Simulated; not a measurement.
# LiBr: the cost of one run

Program: an electronic-structure code. Level of theory: DFT PBE, scalar-relativistic, plane waves, PAW. These are calculated values, not measurements.

## Step 1: The system as given

Symmetry: P6_3mc, No. 186, hexagonal system. The conventional cell has a = 3.823 Å, b = 3.823 Å, c = 18.738 Å, α = 90.00°, β = 90.00°, γ = 120.00°. Li (site symmetry 3m) is surrounded by 4 Br at 2.34 Å. Around Br (site symmetry 3m) lie 4 Li at 2.34 Å.

Coordinates:

```cif
data_structure
_symmetry_space_group_name_H-M 'P 1'
_symmetry_Int_Tables_number 1
_cell_length_a 3.8228
_cell_length_b 3.8228
_cell_length_c 18.7375
_cell_angle_alpha 90.000
_cell_angle_beta 90.000
_cell_angle_gamma 120.000
_cell_volume 237.15
loop_
_atom_site_label
_atom_site_type_symbol
_atom_site_fract_x
_atom_site_fract_y
_atom_site_fract_z
_atom_site_occupancy
Li1 Li 0.00000 0.00000 0.81250 1
Li2 Li 0.00000 0.00000 0.31250 1
Li3 Li 0.33333 0.66667 0.97920 1
Li4 Li 0.66667 0.33333 0.47920 1
Li5 Li 0.33333 0.66667 0.64580 1
Li6 Li 0.66667 0.33333 0.14580 1
Br1 Br 0.00000 0.00000 0.68750 1
Br2 Br 0.00000 0.00000 0.18750 1
Br3 Br 0.33333 0.66667 0.85420 1
Br4 Br 0.66667 0.33333 0.35420 1
Br5 Br 0.33333 0.66667 0.52080 1
Br6 Br 0.66667 0.33333 0.02080 1
```

The cell is invented: 4-connected net, two elements alternating (P6_3mc, No. 186). Its size is a rough estimate.

## Step 2: Probe: one point on a coarse mesh

File input.yaml:

```yaml
crystal:
  lattice:
    - [3.82284654, 0.0, 0.0]
    - [-1.91142327, 3.31068222, 0.0]
    - [0.0, 0.0, 18.73750322]
  atoms:
    - { symbol: Li, position: [0.0, 0.0, 0.8125] }
    - { symbol: Li, position: [0.0, 0.0, 0.3125] }
    - { symbol: Li, position: [0.33333333, 0.66666667, 0.97920001] }
    - { symbol: Li, position: [0.66666667, 0.33333333, 0.47920001] }
    - { symbol: Li, position: [0.33333333, 0.66666667, 0.64579999] }
    - { symbol: Li, position: [0.66666667, 0.33333333, 0.14579999] }
    - { symbol: Br, position: [0.0, 0.0, 0.6875] }
    - { symbol: Br, position: [0.0, 0.0, 0.1875] }
    - { symbol: Br, position: [0.33333333, 0.66666667, 0.85420001] }
    - { symbol: Br, position: [0.66666667, 0.33333333, 0.35420001] }
    - { symbol: Br, position: [0.33333333, 0.66666667, 0.52079999] }
    - { symbol: Br, position: [0.66666667, 0.33333333, 0.02079999] }
basis:
  ecutwfc: 420
kpoints:
  mp_grid: { grid: [6, 6, 1] }
hamiltonian:
  xc: pbe
scf:
  occupations: { method: gaussian, width: 0.1 }
  lower_state_search: "off"
output:
  forces: true
  stress: true
  eigenvalues: true
```

Launch:

```console
> dft run input.yaml --threads 1 --pin off --max-ram 2560MiB --backend cpu --events-out ev --progress --plain --runs-dir out
```

**Question.** How long does this run take on 1 thread of Arm Neoverse V2, shared host, and how much memory does it need?

About 5.2 s, with a peak of 0.38 GiB.
